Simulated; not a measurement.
Theory: DFT PBE, scalar-relativistic, plane waves, PAW. Settings: cutoff 420 eV, Γ-centred meshes spaced at most about 0.3 Å⁻¹, and about 0.25 Å⁻¹ or finer for metals (2π included), Gaussian smearing. No spin polarisation.

All energies are static (0 K, no zero-point motion).

Question: Which of these relaxed structures of Hf₃GeRu is the lowest in energy?
A.

Space group Pm-3m (No. 221). a = 4.945 Å, b = 4.945 Å, c = 4.945 Å, α = 90.00°, β = 90.00°, γ = 90.00°
```tsv
atom	site	symmetry	x	y	z
Hf	3d	4/mm.m	0.5000	0.0000	0.0000
Ge	1b	m-3m	0.5000	0.5000	0.5000
Ru	1a	m-3m	0.0000	0.0000	0.0000
```

B.

Space group P6_3/mmc (No. 194). a = 7.210 Å, b = 7.210 Å, c = 4.615 Å, α = 90.00°, β = 90.00°, γ = 120.00°
```
atom  site  symmetry       x       y       z
  Hf    6h       mm2  0.1950  0.8050  0.2500
  Ge    2a      -3m. 0.0000  0.0000  0.0000
  Ru    2d      -6m2  0.3333  0.6667  0.7500
```

C.

Space group Pm-3m (No. 221). a = 4.868 Å, b = 4.868 Å, c = 4.868 Å, α = 90.00°, β = 90.00°, γ = 90.00°
```tsv
atom	site	symmetry	x	y	z
Hf	3d	4/mm.m	0.0000	0.0000	0.5000
Ge	1a	m-3m	0.0000	0.0000	0.0000
Ru	1b	m-3m	0.5000	0.5000	0.5000
```

Answer: B. The next of these, A, lies 167 meV/atom higher. Forms: B P6_3/mmc; A antiperovskite type, Pm-3m; C antiperovskite type, Pm-3m. Counting Hf or Ru atoms around Ge (for each partner element, those within 1.25 times its shortest distance or 1.15 times the sum of covalent radii, where it is the nearest in units of that sum or under 1.3; the shortest distance is added where it exceeds 1.18 times the sum of covalent radii): B has Ge 6; A has Ge 12 from 3.5 Å; C has Ge 6. B holds Ge–Ge chains (shortest 2.31 Å) (bonds between like non-metal atoms; other contacts aren't counted). All come from invented guesses. Even the lowest of the cells shown lies +0.16 eV/atom against the elements.

These runs have no spin–orbit coupling, which can matter for Hf. Cells relaxed within their symmetry can be saddle points. Some candidate types were left out of the draw beforehand, so a known form may be missing.
